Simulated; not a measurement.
Computed with an electronic-structure code, DFT PBE, scalar-relativistic, plane waves, PAW. Settings: cutoff 420 eV, Γ-centred meshes spaced at most about 0.3 Å⁻¹, and about 0.25 Å⁻¹ or finer for metals (2π included), Gaussian smearing. Spin is collinear.

Each guess is relaxed in cell and atoms at zero pressure, on a coarse mesh first where it starts far from rest and then on a converged one. The steps can't lower the symmetry of the start, but it can rise. Energies are static (0 K, no zero-point motion).

Two unrelaxed guesses for ZnRuC4N4:

Guess 1. (collinear spin from parallel moments)

```cif
data_structure
_symmetry_space_group_name_H-M 'P-43m'
_symmetry_Int_Tables_number 215
_cell_length_a 5.8584
_cell_length_b 5.8584
_cell_length_c 5.8584
_cell_angle_alpha 90.000
_cell_angle_beta 90.000
_cell_angle_gamma 90.000
_cell_volume 201.06
loop_
_atom_site_label
_atom_site_type_symbol
_atom_site_symmetry_multiplicity
_atom_site_Wyckoff_symbol
_atom_site_fract_x
_atom_site_fract_y
_atom_site_fract_z
_atom_site_occupancy
Zn1 Zn 1 b 0.50000 0.50000 0.50000 1
Ru1 Ru 1 a 0.00000 0.00000 0.00000 1
C1 C 4 e 0.18685 0.18685 0.18685 1
N1 N 4 e 0.30216 0.30216 0.30216 1
```

Guess 2. (collinear spin from parallel moments)

```cif
data_structure
_symmetry_space_group_name_H-M 'P-43m'
_symmetry_Int_Tables_number 215
_cell_length_a 5.8566
_cell_length_b 5.8566
_cell_length_c 5.8566
_cell_angle_alpha 90.000
_cell_angle_beta 90.000
_cell_angle_gamma 90.000
_cell_volume 200.88
loop_
_atom_site_label
_atom_site_type_symbol
_atom_site_symmetry_multiplicity
_atom_site_Wyckoff_symbol
_atom_site_fract_x
_atom_site_fract_y
_atom_site_fract_z
_atom_site_occupancy
Zn1 Zn 1 a 0.00000 0.00000 0.00000 1
Ru1 Ru 1 b 0.50000 0.50000 0.50000 1
C1 C 4 e 0.18898 0.18898 0.18898 1
N1 N 4 e 0.30432 0.30432 0.30432 1
```

Question: Where do they end, and which end is lower?

Answer: Guess 1 ends lower, by 148 meV/atom. Guess 1: P-43m at 20.1 Å³/atom → P-43m at 20.5 Å³/atom; Guess 2: P-43m at 20.1 Å³/atom → P-43m at 21.3 Å³/atom. The shortest distance is 1.17 Å (C–N) in the end of guess 1 and 1.17 Å (C–N) in the end of guess 2. End of guess 1. Conventional cell: a = 5.894 Å. Zn is surrounded by 4 N at 1.96 Å; Ru has 4 C at 1.97 Å; around C lie 1 N at 1.17 Å and 1 Ru at 1.97 Å; N has 1 C at 1.17 Å and 1 Zn at 1.96 Å. End of guess 2. Conventional cell: a = 5.970 Å. Around Zn lie 4 C at 2.01 Å; around Ru lie 4 N at 1.99 Å; C is surrounded by 1 N at 1.17 Å and 1 Zn at 2.01 Å; N is surrounded by 1 C at 1.17 Å and 1 Ru at 1.99 Å.

Ends held by symmetry can be saddle points. Even the lowest of the cells shown lies +0.48 eV/atom against the elements. The magnetic state reached may not be the lowest. Some candidate types were left out of the draw beforehand, so a known form may be missing.
